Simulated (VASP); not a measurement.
Write the native input for VASP 6.6.1 that does the following.

```
Task                   : single point
Functional             : r2SCAN
Potentials or basis    : VASP PAW PBE potentials, release 64 (Nb_sv)
Cutoff                 : 520 eV
k mesh                 : 3 × 3 × 3
Occupations            : gaussian, width 0.1 eV
Spin                   : no spin polarisation
Dipole correction      : no
Further INCAR settings : ALGO = Normal; EDIFF = 1e-06; NBANDS = 90
```

Crystal: Nb.

```
Nb
1.0
     3.40486    1.96580    5.80665
    -3.40486    1.96580    5.80665
     0.00000   -3.93159    5.80665
Nb
12
Cartesian
  -2.1908 1.2648 3.9136
  0.0000 -2.5297 3.9136
  2.1908 1.2648 3.9136
  2.1908 -1.2648 13.5063
  -2.1908 -1.2648 13.5063
  0.0000 2.5297 13.5063
  -1.3940 0.8048 6.2303
  0.0000 -1.6097 6.2303
  1.3940 0.8048 6.2303
  1.3940 -0.8048 11.1897
  -1.3940 -0.8048 11.1897
  0.0000 1.6097 11.1897
```

The cell was built by a generator and needn't be a form met in nature.

One way to write it, as run:

POSCAR

```
Nb
1.0
    3.4048582722      1.9657958400      5.8066526585
   -3.4048582722      1.9657958400      5.8066526585
    0.0000000000     -3.9315916800      5.8066526585
Nb
12
Direct
    0.0101900000      0.6536100000      0.0101900000
    0.0101900000      0.0101900000      0.6536100000
    0.6536100000      0.0101900000      0.0101900000
    0.9898100000      0.3463900000      0.9898100000
    0.3463900000      0.9898100000      0.9898100000
    0.9898100000      0.9898100000      0.3463900000
    0.2211800000      0.6306000000      0.2211800000
    0.2211800000      0.2211800000      0.6306000000
    0.6306000000      0.2211800000      0.2211800000
    0.7788200000      0.3694000000      0.7788200000
    0.3694000000      0.7788200000      0.7788200000
    0.7788200000      0.7788200000      0.3694000000
```

INCAR.step1

```
PREC     = Accurate       # precision mode
ENCUT    = 520            # plane-wave cutoff, eV
ISMEAR   = 0              # smearing method
SIGMA    = 0.1            # smearing width, eV
LREAL    = F              # projectors in reciprocal space
LASPH    = T              # aspherical terms in the spheres
NELM     = 100            # most SCF steps
NBANDS   = 90             # bands
GGA      = PE             # functional
ALGO     = Normal         # electronic algorithm
EDIFF    = 1E-4           # SCF threshold, eV
LWAVE    = T              # write WAVECAR
LCHARG   = F              # write CHGCAR
```

INCAR.step2

```
PREC     = Accurate       # precision mode
ENCUT    = 520            # plane-wave cutoff, eV
EDIFF    = 1E-6           # SCF threshold, eV
ISMEAR   = 0              # smearing method
SIGMA    = 0.1            # smearing width, eV
LREAL    = F              # projectors in reciprocal space
LASPH    = T              # aspherical terms in the spheres
NELM     = 100            # most SCF steps
ALGO     = Normal         # electronic algorithm
ISIF     = 2              # what is computed and relaxed
LWAVE    = F              # write WAVECAR
LCHARG   = F              # write CHGCAR
METAGGA  = R2SCAN         # meta-GGA
LMIXTAU  = T            
NBANDS   = 90             # bands
ISTART   = 1
```

KPOINTS

```
regular mesh
0
Gamma
  3 3 3
```

Potentials or basis: VASP PAW PBE potentials, release 64 (Nb_sv).

Run with:

```console
$ cat potpaw_PBE.64/Nb_sv/POTCAR > POTCAR
$ cp INCAR.step1 INCAR
$ mpirun -np 1 vasp_std > vasp.out
$ cp INCAR.step2 INCAR
$ mpirun -np 1 vasp_std > vasp.out
```

It gave:

```
Pressure               : 44.4 GPa
Largest force          : 3.952 eV/Å
Band gap on the k mesh : none (metal or under the smearing width)
```

Caveat: the k mesh is coarse (spacing up to 0.37 Å⁻¹), so the values aren't converged; the pressure on the cell as given is tens of GPa; the PAW data sets were made with another functional, which shifts forces and pressure a little.

It took 16 min on 1 thread of Intel(R) Xeon(R) Platinum 8259CL CPU @ 2.50GHz (Skylake/Cascade Lake) (shared host), peak memory 0.44 GiB.
